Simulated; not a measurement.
# Structure optimisation: nickel, dhcp

The calculation used an electronic-structure code, DFT, PBE, plane waves (420 eV) with PAW, scalar-relativistic.

k-point mesh 14×14×4, Fermi-Dirac smearing 0.1 eV, no spin polarisation. Cell and atoms relax.

Starting structure:

```
Ni
1.0
     2.49176    0.00000    0.00000
    -1.24588    2.15792    0.00000
     0.00000    0.00000    8.13807
Ni
4
Cartesian
  0.0000 0.0000 0.0000
  0.0000 0.0000 4.0690
  0.0000 1.4386 2.0345
  1.2459 0.7193 6.1036
```

Problem. What cell does the relaxation end in?

Solution. P6_3/mmc with a = 2.484 Å, c = 8.139 Å (c/a = 3.277); 10.87 Å³ per atom against 10.94 at the start (-0.6 %).

Problem. How much energy does the relaxation gain?

Solution. 0.3 meV per atom.

Path of the relaxation (the plane waves are chosen anew near the end, which can shift the energy a little):

```
step  E − E(final) (meV/atom)  V (Å³/atom)  P (GPa)  max force (eV/Å)
   0                     0.31       10.940    -1.20             0.000
   1                     0.07       10.906    -0.60             0.000
   2                    -0.03       10.872     0.03             0.000
   3                    -0.02       10.873     0.01             0.000
   4                     0.00       10.873     0.01             0.000
```

Spin polarisation is off here; a magnetic state may lie lower.

The PBE relaxation behind this (4 atoms in its input) needed 46 s on one thread (processor not recorded). The program was a development build.
